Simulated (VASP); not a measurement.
# C (Graphite): zone-centre modes, functional by functional

Aim: the vibrations of C (Graphite) at the zone centre, at several levels of theory. The starting structure is a measured crystal structure from the Crystallography Open Database.

Method: Kohn-Sham DFT with plane waves and PAW; LDA, PBEsol, PBE, PBEsol + D3(BJ), r2SCAN and r2SCAN + rVV10, in VASP 6.6.1.

## (1) Starting point

The structure is hexagonal, space group P6_3/mmc (No. 194). The conventional cell has a = 2.464 Å, b = 2.464 Å, c = 6.711 Å, α = 90.00°, β = 90.00°, γ = 120.00°. Nearest to C lie 3 C at 1.42 Å. Nearest to C lie 3 C at 1.42 Å.

Structure file:

```cif
data_structure
_symmetry_space_group_name_H-M 'P6_3/mmc'
_symmetry_Int_Tables_number 194
_cell_length_a 2.4640
_cell_length_b 2.4640
_cell_length_c 6.7110
_cell_angle_alpha 90.000
_cell_angle_beta 90.000
_cell_angle_gamma 120.000
_cell_volume 35.29
loop_
_atom_site_label
_atom_site_type_symbol
_atom_site_symmetry_multiplicity
_atom_site_Wyckoff_symbol
_atom_site_fract_x
_atom_site_fract_y
_atom_site_fract_z
_atom_site_occupancy
C1 C 2 c 0.66667 0.33333 0.75000 1
C2 C 2 b 0.00000 0.00000 0.75000 1
```

## (2) Modes with LDA

LDA, the lowest rung, knows the local density alone. The cell comes from a relaxation at this level, not shown (34.31 Å³).

Input file INCAR:

```
SYSTEM = C
PREC = Accurate
ENCUT = 520
EDIFF = 1E-08
NELM = 100
ISMEAR = 0
SIGMA = 0.03
LREAL = .FALSE.
ALGO = Normal
GGA = CA
NBANDS = 14
LORBIT = 11
LWAVE = .FALSE.
LCHARG = .FALSE.
KPAR = 8
IBRION = 8
LEPSILON = .TRUE.
LPEAD = .TRUE.
ISIF = 2
```

Input file POSCAR:

```
C
1.0
    2.4472481902      0.0000000000      0.0000000000
   -1.2236240951      2.1193791021      0.0000000000
    0.0000000000      0.0000000000      6.6142279997
C
4
Direct
    0.6666666667      0.3333333333      0.7500000000
    0.3333333333      0.6666666667      0.2500000000
    0.0000000000      0.0000000000      0.7500000000
    0.0000000000      0.0000000000      0.2500000000
```

Input file KPOINTS:

```
Automatic mesh
0
Gamma
14 14 6
0 0 0
```

Potentials, in the order of the species: C (LDA family, release 64).

Launch:

```console
mpirun -np 8 vasp_std
```

What it wrote:

```text
[banner, memory and clock lines left out]
running    8 mpi-ranks, on    1 nodes
 distrk:  each k-point on    1 cores,    8 groups
 distr:  one band on    1 cores,    1 groups

 POSCAR found type information on POSCAR C
 POSCAR found :  1 types and       4 ions
|                                                                             |
|           W    W    AA    RRRRR   N    N  II  N    N   GGGG   !!!           |
|           W    W   A  A   R    R  NN   N  II  NN   N  G    G  !!!           |
|           W    W  A    A  R    R  N N  N  II  N N  N  G       !!!           |
|           W WW W  AAAAAA  RRRRR   N  N N  II  N  N N  G  GGG   !            |
|           WW  WW  A    A  R   R   N   NN  II  N   NN  G    G                |
|           W    W  A    A  R    R  N    N  II  N    N   GGGG   !!!           |
|                                                                             |
|     For optimal performance we recommend to set                             |
|       NCORE = 2 up to number-of-cores-per-socket                            |
|     NCORE specifies how many cores store one orbital (NPAR=cpu/NCORE).      |
|     This setting can greatly improve the performance of VASP for DFT.       |
|     The default, NCORE=1 might be grossly inefficient on modern             |
|     multi-core architectures or massively parallel machines. Do your        |
|     Unfortunately you need to use the default for GW and RPA                |
|     calculations (for HF NCORE is supported but not extensively tested      |
|     yet).                                                                   |
|                                                                             |

 LDA part: xc-table for (Slater(with rela. corr.)+CA(PZ))
 , standard interpolation
 POSCAR, INCAR and KPOINTS ok, starting setup
 FFT: planning ... GRIDC
 FFT: planning ... GRID_SOFT
 FFT: planning ... GRID
 WAVECAR not read
 entering main loop
       N       E                     dE             d eps       ncg     rms          rms(c)
DAV:   1     0.353720217093E+02    0.35372E+02   -0.81691E+03  2696   0.106E+03
DAV:   2    -0.401024464995E+02   -0.75474E+02   -0.68868E+02  3696   0.209E+02
DAV:   3    -0.432795556460E+02   -0.31771E+01   -0.31561E+01  3582   0.408E+01
DAV:   4    -0.433132967340E+02   -0.33741E-01   -0.33731E-01  3276   0.509E+00
DAV:   5    -0.433139637984E+02   -0.66706E-03   -0.66661E-03  3606   0.673E-01    0.941E+00
DAV:   6    -0.411207302006E+02    0.21932E+01   -0.18334E+00  3114   0.891E+00    0.534E+00
DAV:   7    -0.404490795932E+02    0.67165E+00   -0.19792E+00  3138   0.945E+00    0.147E+00
DAV:   8    -0.404515287325E+02   -0.24491E-02   -0.90753E-02  3180   0.198E+00    0.339E-01
DAV:   9    -0.404496769283E+02    0.18518E-02   -0.36588E-03  3450   0.439E-01    0.100E-01
DAV:  10    -0.404496509665E+02    0.25962E-04   -0.37254E-04  3272   0.140E-01    0.379E-02
DAV:  11    -0.404496494302E+02    0.15363E-05   -0.12915E-05  3294   0.275E-02    0.105E-02
DAV:  12    -0.404496492911E+02    0.13915E-06   -0.47885E-07  3532   0.536E-03    0.175E-03
DAV:  13    -0.404496493456E+02   -0.54500E-07   -0.59460E-08  3204   0.201E-03    0.118E-03
DAV:  14    -0.404496493406E+02    0.49731E-08   -0.23749E-08  2924   0.110E-03
   1 F= -.40449649E+02 E0= -.40449649E+02  d E =-.133738E-16
 Linear response reoptimize wavefunctions to high precision
DAV:   1    -0.404496493394E+02    0.12060E-08   -0.16665E-09  2716   0.331E-04
DAV:   2    -0.404496493394E+02   -0.23874E-10   -0.70590E-11  2088   0.755E-05
 Linear response to external field (no local field effect), progress :
  Direction:   1
       N       E                     dE             d eps       ncg     rms          rms(c)
RMM:   1    -0.901431708044E+03   -0.90143E+03   -0.81472E+03  2369   0.107E+01
RMM:   2    -0.940667335163E+03   -0.39236E+02   -0.14314E+00  2304   0.110E+00
RMM:   3    -0.940676334875E+03   -0.89997E-02   -0.78952E-03  2305   0.939E-02
RMM:   4    -0.940676409787E+03   -0.74912E-04   -0.62019E-05  2300   0.112E-02
RMM:   5    -0.940676411124E+03   -0.13378E-05    0.27177E-07  2247   0.192E-03
RMM:   6    -0.940676411889E+03   -0.76420E-06    0.95644E-06  1602   0.429E-04
RMM:   7    -0.940676411555E+03    0.33363E-06   -0.13822E-04   647   0.286E-04
RMM:   8    -0.940676411497E+03    0.58311E-07   -0.11828E-06   511   0.273E-04
RMM:   9    -0.940676411500E+03   -0.37980E-08   -0.24155E-06   518   0.271E-04
RMM:  10    -0.940676411501E+03   -0.19963E-09   -0.21036E-06   531   0.271E-04
 change of polarisation eV/A/(eV/A) component  1 :  1881.353 -3227.183    -1.552
 dielectric tensor                  component  1 :  9924.625-17022.517    -8.188
 Linear response to external field (no local field effect), progress :
  Direction:   2
       N       E                     dE             d eps       ncg     rms          rms(c)
RMM:   1    -0.266018251954E+04   -0.26602E+04   -0.24036E+04  2336   0.163E+01
RMM:   2    -0.277780815603E+04   -0.11763E+03   -0.42838E+00  2304   0.164E+00
RMM:   3    -0.277783511438E+04   -0.26958E-01   -0.24548E-02  2305   0.137E-01
RMM:   4    -0.277783535793E+04   -0.24355E-03   -0.21172E-04  2301   0.155E-02
RMM:   5    -0.277783536140E+04   -0.34735E-05   -0.55079E-06  2251   0.234E-03
RMM:   6    -0.277783536246E+04   -0.10578E-05   -0.17076E-05  1502   0.440E-04
[...]
RMM:   4    -0.252750837648E+00    0.77456E-03   -0.15928E-02  5360   0.705E-01    0.109E-01
RMM:   5    -0.256341124086E+00   -0.35903E-02   -0.29439E-04  4629   0.119E-01    0.670E-03
RMM:   6    -0.256324777351E+00    0.16347E-04   -0.59801E-06  4967   0.143E-02    0.331E-03
RMM:   7    -0.256401426211E+00   -0.76649E-04   -0.32953E-07  4844   0.428E-03    0.716E-04
RMM:   8    -0.256407727241E+00   -0.63010E-05   -0.28909E-08  5145   0.122E-03    0.547E-05
RMM:   9    -0.256407730617E+00   -0.33761E-08   -0.28167E-08  4746   0.233E-04    0.230E-05
 change of polarisation eV/A/(eV/A) component  3 :    -1.551     2.467     0.488
 dielectric tensor                  component  3 :    -8.182    13.014     3.575
 Linear response DOF=           4
 Linear response progress:
  Degree of freedom:   1/  4
       N       E                     dE             d eps       ncg     rms          rms(c)
RMM:   1    -0.132610680009E+00   -0.13261E+00   -0.17657E-02 25877   0.230E+00
RMM:   2    -0.117271432948E+00    0.15339E-01   -0.20630E-03 18424   0.502E-01    0.245E-01
RMM:   3    -0.117325965613E+00   -0.54533E-04    0.88609E-05 18097   0.185E-01    0.132E-01
RMM:   4    -0.118306554923E+00   -0.98059E-03   -0.17750E-05 17174   0.184E-01    0.147E-02
RMM:   5    -0.118323120748E+00   -0.16566E-04   -0.52654E-05 19949   0.266E-02    0.173E-03
RMM:   6    -0.118322878973E+00    0.24177E-06    0.98428E-07 20341   0.324E-03    0.627E-04
RMM:   7    -0.118317083317E+00    0.57957E-05    0.11914E-05 20280   0.938E-04    0.179E-04
RMM:   8    -0.118318756969E+00   -0.16737E-05    0.63377E-06 20675   0.378E-04    0.243E-05
RMM:   9    -0.118318854975E+00   -0.98007E-07    0.12547E-06 21353   0.178E-04    0.635E-06
RMM:  10    -0.118318946867E+00   -0.91891E-07    0.91269E-07 21072   0.137E-04    0.226E-06
RMM:  11    -0.118318950129E+00   -0.32623E-08   -0.11890E-07 20737   0.126E-04    0.651E-07
RMM:  12    -0.118318949406E+00    0.72268E-09   -0.14211E-07 17696   0.122E-04    0.896E-08
 first order change of Fermi-energy  -0.50025E-01
 force on displaced ion       1 direction 1 : -56.768   0.003   0.000
 Born effective charge ion    1 direction 1 :   0.757   2.356   0.000
 Linear response progress:
  Degree of freedom:   2/  4
       N       E                     dE             d eps       ncg     rms          rms(c)
RMM:   1    -0.137222298332E+00   -0.13722E+00    0.62977E-02  6658   0.204E+00
RMM:   2    -0.137622601247E+00   -0.40030E-03   -0.15500E-03  5509   0.271E-01    0.198E-01
RMM:   3    -0.137403372359E+00    0.21923E-03   -0.59013E-04  5232   0.152E-01    0.101E-01
RMM:   4    -0.137668635983E+00   -0.26526E-03   -0.27592E-04  5590   0.105E-01    0.226E-02
RMM:   5    -0.137574578906E+00    0.94057E-04   -0.17403E-05  6129   0.226E-02    0.288E-03
RMM:   6    -0.137567987746E+00    0.65912E-05   -0.25305E-07  6412   0.456E-03    0.916E-04
RMM:   7    -0.137555806162E+00    0.12182E-04   -0.21452E-07  5775   0.171E-03    0.227E-04
RMM:   8    -0.137555335487E+00    0.47067E-06   -0.11970E-07  6658   0.449E-04    0.390E-05
RMM:   9    -0.137555523943E+00   -0.18846E-06   -0.90841E-08  6606   0.168E-04    0.126E-05
RMM:  10    -0.137555562455E+00   -0.38512E-07   -0.16951E-08  6837   0.136E-04    0.159E-06
RMM:  11    -0.137555530687E+00    0.31767E-07   -0.52093E-08  6508   0.125E-04    0.578E-07
RMM:  12    -0.137555556776E+00   -0.26089E-07   -0.97442E-08  5489   0.123E-04    0.846E-08
 first order change of Fermi-energy   0.92371E-02
 force on displaced ion       1 direction 3 :  -0.000   0.000 -17.510
 Born effective charge ion    1 direction 3 :  -0.000   0.000  -0.077
 Linear response progress:
  Degree of freedom:   3/  4
       N       E                     dE             d eps       ncg     rms          rms(c)
RMM:   1    -0.132060079476E+00   -0.13206E+00   -0.12601E-02 25859   0.230E+00
RMM:   2    -0.117623104509E+00    0.14437E-01   -0.64833E-03 18408   0.504E-01    0.244E-01
RMM:   3    -0.117426267949E+00    0.19684E-03   -0.17237E-03 18153   0.184E-01    0.132E-01
RMM:   4    -0.118379730843E+00   -0.95346E-03   -0.16123E-03 17150   0.183E-01    0.146E-02
RMM:   5    -0.118229394008E+00    0.15034E-03    0.20876E-05 19984   0.264E-02    0.172E-03
RMM:   6    -0.118235967505E+00   -0.65735E-05    0.21329E-06 20364   0.319E-03    0.627E-04
RMM:   7    -0.118230687706E+00    0.52798E-05    0.82053E-06 20358   0.918E-04    0.177E-04
RMM:   8    -0.118232173470E+00   -0.14858E-05    0.36148E-06 20684   0.367E-04    0.241E-05
RMM:   9    -0.118231833198E+00    0.34027E-06    0.18127E-06 21337   0.166E-04    0.551E-06
RMM:  10    -0.118231864105E+00   -0.30907E-07    0.27714E-06 21147   0.124E-04    0.234E-06
RMM:  11    -0.118231884917E+00   -0.20812E-07    0.22098E-06 20685   0.115E-04    0.205E-07
RMM:  12    -0.118231823382E+00    0.61536E-07    0.18761E-06 17133   0.111E-04    0.123E-07
RMM:  13    -0.118231848752E+00   -0.25370E-07    0.11719E-06 14741   0.110E-04    0.559E-08
 first order change of Fermi-energy   0.45369E-01
 force on displaced ion       3 direction 1 : -56.848   0.004   0.000
 Born effective charge ion    3 direction 1 :  -0.771  -1.851   0.000
 Linear response progress:
  Degree of freedom:   4/  4
       N       E                     dE             d eps       ncg     rms          rms(c)
RMM:   1    -0.136633029708E+00   -0.13663E+00    0.64327E-02  6601   0.205E+00
RMM:   2    -0.136996878838E+00   -0.36385E-03   -0.14553E-03  5558   0.274E-01    0.199E-01
RMM:   3    -0.136796235476E+00    0.20064E-03   -0.54672E-04  5250   0.149E-01    0.103E-01
RMM:   4    -0.137050844425E+00   -0.25461E-03   -0.24679E-04  5593   0.103E-01    0.228E-02
RMM:   5    -0.136954966876E+00    0.95878E-04   -0.48067E-06  6091   0.225E-02    0.287E-03
RMM:   6    -0.136947653904E+00    0.73130E-05   -0.10164E-06  6392   0.429E-03    0.873E-04
RMM:   7    -0.136936381497E+00    0.11272E-04    0.84645E-08  5803   0.156E-03    0.225E-04
RMM:   8    -0.136935971754E+00    0.40974E-06    0.27193E-08  6658   0.435E-04    0.398E-05
RMM:   9    -0.136936215100E+00   -0.24335E-06   -0.75339E-08  6644   0.173E-04    0.109E-05
RMM:  10    -0.136936176277E+00    0.38823E-07   -0.76633E-08  6823   0.141E-04    0.158E-06
RMM:  11    -0.136936175460E+00    0.81724E-09    0.90238E-09  6400   0.132E-04    0.572E-07
 first order change of Fermi-energy   0.33443E-02
 force on displaced ion       3 direction 3 :   0.000   0.000 -17.382
 Born effective charge ion    3 direction 3 :   0.000   0.000   0.077
 Born effective charges drift removed
 Linear response finished
```

Elapsed: 4 min, on 8 MPI ranks of AMD EPYC 7R43, shared host; peak memory 4.2 GiB; 31 min of CPU time.

Lines that name or quote the potential files are left out of all logs, and their timing lines are given in words.

[end of part 1 of 3]

[Lines on the potential files, build, host, timing and source positions are cut from VASP's logs without a mark.]

[Logs are printed without paths, hosts, clocks, repeated set-up lines and the standing remarks that a program may print on its own settings, such as how far it seeks lower states.]

[Hosts, paths, dates, database ids (printed as entryN), source tags and the programs' standing remarks are cut or masked in the printed files.]
